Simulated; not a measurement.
The cell is a computed one, relaxed with DFT PBE, scalar-relativistic, plane waves, PAW, from a structure search; it needn't be the ground state.

```cif
data_structure
_symmetry_space_group_name_H-M 'R-3m:H'
_symmetry_Int_Tables_number 166
_cell_length_a 4.4579
_cell_length_b 4.4579
_cell_length_c 13.7360
_cell_angle_alpha 90.000
_cell_angle_beta 90.000
_cell_angle_gamma 120.000
_cell_volume 236.40
loop_
_atom_site_label
_atom_site_type_symbol
_atom_site_symmetry_multiplicity
_atom_site_Wyckoff_symbol
_atom_site_fract_x
_atom_site_fract_y
_atom_site_fract_z
_atom_site_occupancy
Ti1 Ti 3 a 0.00000 0.00000 0.00000 1
Mo1 Mo 6 c 0.33333 0.66667 0.87048 1
Mo2 Mo 6 c 0.66667 0.33333 0.93164 1
```

Kinematic powder pattern with Cu Kα radiation (1.5418 Å), neutral-atom form factors and the Lorentz–polarisation factor, no thermal motion; peaks from 8° to 90° over 1 % of the strongest.

**Question.** What powder pattern does it give?

**Answer.** The strongest line lies at 40.29°.

| 2θ (°) | d (Å) | I (%) |
| --- | --- | --- |
| 19.39 | 4.579 | 2.5 |
| 23.94 | 3.717 | 6.5 |
| 26.48 | 3.365 | 4.3 |
| 39.36 | 2.289 | 1.4 |
| 40.29 | 2.238 | 100 |
| 40.47 | 2.229 | 100 |
| 45.25 | 2.004 | 1.8 |
| 47.57 | 1.912 | 1.0 |
| 57.73 | 1.597 | 2.7 |
| 58.43 | 1.579 | 32 |
| 73.13 | 1.294 | 16 |
| 73.48 | 1.289 | 32 |
| 73.61 | 1.287 | 16 |
| 87.08 | 1.119 | 10 |
| 87.53 | 1.115 | 11 |

Cost: one of the runs behind this, the PBE cell relaxation (5 atoms in its input), took 3.5 min of wall time on one thread of Arm Neoverse V2, with a peak memory of 0.7 GiB. The command was `dft run input.yaml --threads 1 --pin off --max-ram 2560MiB --backend cpu --events-out ev --progress --plain --runs-dir out`. The host was shared, so the time is rough. The program was a development build.
